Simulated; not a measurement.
# Relaxing antimony (fcc)

These are results of DFT, revPBE, plane waves (420 eV) with PAW, scalar-relativistic, not measurements. (PAW data from PBE, frozen cores regenerated.)

k-point mesh 11×11×11, Fermi-Dirac smearing 0.1 eV, no spin polarisation. Cell and atoms relax.

Starting structure:

```yaml
crystal:
  lattice:
    - [0.0, 2.3864604735, 2.3864604735]
    - [2.3864604735, 0.0, 2.3864604735]
    - [2.3864604735, 2.3864604735, 0.0]
  atoms:
    - { symbol: Sb, position: [0.0, 0.0, 0.0] }
hamiltonian:
  xc: revpbe
  pseudopotentials:
    kind: paw
    paw:
      Sb: "pseudopotentials/Sb.paw"
basis:
  ecutwfc: 420
  fft_grid_basis: typed
kpoints:
  mp_grid: { grid: [11, 11, 11], shift: [0, 0, 0] }
magnetization:
  spin_polarized: false
scf:
  occupations: { method: fermi_dirac, width: 0.1 }
relax:
  max_steps: 60
  f_tol: 0.01
  cell: {}
```

Question: What cell does the relaxation end in?

Answer: Fm-3m with a = 4.814 Å; 27.89 Å³ per atom against 27.18 at the start (2.6 %).

Question: How much energy does the relaxation gain?

Answer: 3.2 meV per atom.

The revPBE relaxation behind this took 2.1 s of wall time on 2 threads (processor not recorded). The program was a development build.
